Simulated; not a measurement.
The calculation used DFT PBE, scalar-relativistic, plane waves, PAW. Settings: cutoff 420 eV, Γ-centred meshes spaced at most about 0.3 Å⁻¹ (2π included), Gaussian smearing. No spin polarisation.

These are static total energies at zero pressure.

Two relaxed structures of Al₂BAs₃:

1. Space group I-4m2 (No. 119), tetragonal, a = 3.799 Å, c = 16.744 Å. Al is surrounded by 4 As at 2.43–2.44 Å; B has 4 As at 2.22 Å; As on a site of symmetry 2mm is surrounded by 2 B at 2.22 Å and 2 Al at 2.44 Å; As on a site of symmetry -4m2 has 4 Al at 2.43 Å.

2. Space group P3m1 (No. 156), trigonal, a = 3.839 Å, c = 9.563 Å. Al on its first site is surrounded by 4 As at 2.41–2.49 Å; Al on its second site is surrounded by 4 As at 2.41–2.46 Å; B is surrounded by 1 As at 2.08 Å and 3 As at 2.31 Å; around As on its first site lie 3 B at 2.31 Å and 1 Al at 2.49 Å; As on its second site has 1 B at 2.08 Å and 3 Al at 2.41 Å; 1 more site not described.

Task: Which would you expect to be lower, and how large is the difference?

Result: Cell 1 is lower, by 18 meV/atom. Cell 1 has Al and B ordered on zinc blende sites, space group I-4m2 (No. 119), 20.1 Å³/atom and a gap of 0.84 eV on its mesh; cell 2 has Al and B ordered on zinc blende sites, space group P3m1 (No. 156), 20.3 Å³/atom and a gap of 0.34 eV. Counting As atoms around Al and B (those within 1.25 times the shortest such distance or 1.15 times the sum of covalent radii; a plus sign parts nearer from farther groups), cell 1 has Al 4, B 4 and cell 2 has Al 4, B 1+3. Both come from invented guesses. Shaken at random and relaxed again, cell 1 came back. Shaken at random and relaxed again, cell 2 came back.

Kohn–Sham gaps at this level usually fall short of measured ones.
